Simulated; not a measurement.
input.yaml

```yaml
crystal:
  lattice:
    - [-2.9773321013, 2.9790067394, 1.6030901642]
    - [2.9790067394, -2.9773321013, 1.6030901642]
    - [2.9770686044, 2.9770686044, -1.600020461]
  atoms:
    - { symbol: Sn, position: [2.31878e-05, 0.9999768122, 0.0] }
    - { symbol: Sn, position: [0.7499768122, 0.2500231878, 0.5] }
hamiltonian:
  xc: pbe
  pseudopotentials:
    kind: paw_fr
    paw:
      Sn: "pseudopotentials/Sn.paw"
basis:
  ecutwfc: 420
  fft_grid_basis: typed
kpoints:
  mp_grid: { grid: [11, 11, 8], shift: [0, 0, 0] }
magnetization:
  noncollinear: true
  spin_orbit: true
scf:
  occupations: { method: fermi_dirac, width: 0.1 }
```

Terminal output

```
Engine: dft, x86_64-unknown-linux-gnu
Pseudopotentials: kind: paw_fr
Pseudopotential: Sn, paw_fr, valence charge 14, recommended cutoff 420 eV (normal) 
Functional definition: PBE
  parameter kappa = 0.804
  parameter beta = 0.06672455060314922
  exchange = pbe_x(kappa = kappa, mu = beta*pi^2/3)
  correlation = pbe_c(beta = beta)
non-collinear run that drives no moment, with spin-orbit: no starting moment large enough to seed its density (crystal.atoms[].spin), no starting occupations that ask for one, no magnetisation constraint and no magnetic field, so the semilocal B_xc is pinned to zero
Crystal: 2 atoms, lattice volume = 56.869 Å³
Basis set: ecut = 420 eV, 1113 PW (Γ)
Bands: 36, of which v1, the nominal top of the filled ones, is band 28 counted from 1 (27 counted from 0)
Symmetry: 4 space group operations + 4 with time reversal
Magnetic group: BNS 15.86 (UNI 93), of the structure as read, at distance tolerance 3.8e-5 Å
k-points: 270 of 968
Projection manifold: j_resolved (fully-relativistic pseudo-atomic orbitals)
Non-local potential: Sn, projectors of the file, l = 0: 2, l = 1: 4, l = 2: 4, l = 3: 4
PAW form: soft (Blöchl's): semilocal exchange-correlation on the pseudo side does not see the compensation charge
PAW one-centre angular grid: Sn, 590 points (default); XC on 64 Gauss nodes
Initial density: superposition of atomic densities (chi_scale 0.1, normalization cell)
Initial wavefunctions: pseudopotential atomic-orbital guess
Functional: x = pbe(κ = 0.804, μ = 0.2195149727645171), c = pbe(β = 0.06672455060314922)
SCF iter   1: F=—  HF=-12052.669127 eV  |F-HF|=—  |Δ(HF+E_count)|=         —  Δρ=1.33e-2  dr2=8.28e-2  dr2_m=0.00e0 (ungated)  ethr=3.10e-3  |M|=0.00e0 ∫|m|=0.00e0 μB  |m|>n=0.0e0 m-floor=0.0e0 τ_xc=0.0e0  β_m=0.30  ⟨swp⟩=9.3  Hψ=26670  notcnv=0  defer=36
spin=Noncollinear: Kerker preconditioning applied to the charge; magnetization (m_x, m_y, m_z) channels mix plain (no charge-response kernel on spin).
SCF iter   2: F=—  HF=-12052.664125 eV  |F-HF|=—  |Δ(HF+E_count)|=   5.00e-3  Δρ=1.05e-2  dr2=5.21e-2  dr2_m=0.00e0 (ungated)  ethr=2.96e-4  |M|=0.00e0 ∫|m|=0.00e0 μB  |m|>n=0.0e0 m-floor=0.0e0 τ_xc=0.0e0  β_m=0.65  ⟨swp⟩=1.2  Hψ=6004  notcnv=0  defer=56
SCF iter   3: F=—  HF=-12052.664374 eV  |F-HF|=—  |Δ(HF+E_count)|=   2.48e-4  Δρ=2.50e-3  dr2=1.87e-3  dr2_m=0.00e0 (ungated)  ethr=1.86e-4  |M|=0.00e0 ∫|m|=0.00e0 μB  |m|>n=0.0e0 m-floor=0.0e0 τ_xc=0.0e0  β_m=0.82  ⟨swp⟩=2.0  Hψ=9410  notcnv=0  defer=56
SCF iter   4: F=—  HF=-12052.664035 eV  |F-HF|=—  |Δ(HF+E_count)|=   3.39e-4  Δρ=8.12e-4  dr2=3.47e-4  dr2_m=0.00e0 (ungated)  ethr=6.68e-6  |M|=0.00e0 ∫|m|=0.00e0 μB  |m|>n=0.0e0 m-floor=0.0e0 τ_xc=0.0e0  β_m=0.79  ⟨swp⟩=2.0  Hψ=8494  notcnv=0  defer=56
SCF iter   5: F=—  HF=-12052.663984 eV  |F-HF|=—  |Δ(HF+E_count)|=   5.10e-5  Δρ=1.92e-4  dr2=1.42e-5  dr2_m=0.00e0 (ungated)  ethr=1.24e-6  |M|=0.00e0 ∫|m|=0.00e0 μB  |m|>n=0.0e0 m-floor=0.0e0 τ_xc=0.0e0  β_m=0.89  ⟨swp⟩=2.0  Hψ=8418  notcnv=0  defer=56
SCF iter   6: F=—  HF=-12052.663991 eV  |F-HF|=—  |Δ(HF+E_count)|=   6.62e-6  Δρ=3.17e-5  dr2=9.90e-7  dr2_m=0.00e0 (ungated)  ethr=5.08e-8  |M|=0.00e0 ∫|m|=0.00e0 μB  |m|>n=0.0e0 m-floor=0.0e0 τ_xc=0.0e0  β_m=0.95  ⟨swp⟩=3.0  Hψ=8632  notcnv=0  defer=66
SCF iter   7: F=—  HF=-12052.663991 eV  |F-HF|=—  |Δ(HF+E_count)|=   1.38e-7  Δρ=1.77e-5  dr2=1.26e-7  dr2_m=0.00e0 (ungated)  ethr=3.54e-9  |M|=0.00e0 ∫|m|=0.00e0 μB  |m|>n=0.0e0 m-floor=0.0e0 τ_xc=0.0e0  β_m=0.97  ⟨swp⟩=2.0  Hψ=5692  notcnv=0  defer=66
SCF iter   8: F=-12052.663991 eV  HF=-12052.663991 eV  |F-HF|=2.18e-9  |Δ(HF+E_count)|=   4.58e-8  Δρ=2.29e-6  dr2=3.04e-9  dr2_m=0.00e0 (ungated)  ethr=3.57e-10  |M|=0.00e0 ∫|m|=0.00e0 μB  |m|>n=0.0e0 m-floor=0.0e0 τ_xc=0.0e0  ⟨swp⟩=2.1  Hψ=9752  notcnv=0
SCF 1 converged in 8 iterations: F = -12052.663991 eV  dr2 = 3.04e-9
SCF converged after 8 iterations
Magnetization: |M| = 0.0000 μB,  M = (+0.0000, +0.0000, +0.0000) μB
Absolute magnetization: 0.0000 μB (∫|m|)
  site 0: m = (+0.0000, +0.0000, +0.0000) μB, |m| = 0.0000 μB  (R = 1.27 Å)
  site 1: m = (+0.0000, +0.0000, +0.0000) μB, |m| = 0.0000 μB  (R = 1.27 Å)
Free energy (F): -12052.663991 eV
Harris-Foulkes:  -12052.663991 eV  (|F-HF|=2.18e-9)
Internal energy: -12052.632771 eV  (E = F + TS)
E sigma→0 (E₀):  -12052.648381 eV
Entropy (-TS):   -0.031220 eV (-15.610 meV/atom)
Fermi energy:    10.018064 eV
--- Per-component energies (eV) ---
  E_band       = -181.294416
  E_kinetic    = 372.525029
  E_local      = -1764.135463  (includes V_loc(G=0)·N_el)
  E_nonlocal   = -64.494954
  E_hartree    = 1088.136757
  E_xc         = -765.397202
  E_vxc        = -191.844303  (∫ρ·V_xc dr)
  E_paw        = -8276.362307  (= ΣΔE_a)
  E_vpaw       = -709.614775  (= ΣTr[D̂ρ^β])
  E_aug_tail   = -0.000001  (compensation charges beyond the density's cutoff)
  E_ewald      = -2642.904631
  E_smearing   = -0.031220  (= −TS)
  E_closure    = -0.000000  (closes the sum)
  Σ components = -12052.663991   (vs F -12052.663991, Δ=0.00e0)
```

Cost: the run behind this (2 atoms in its input) took 95 s of wall time on one thread (processor not recorded). The program was a development build.
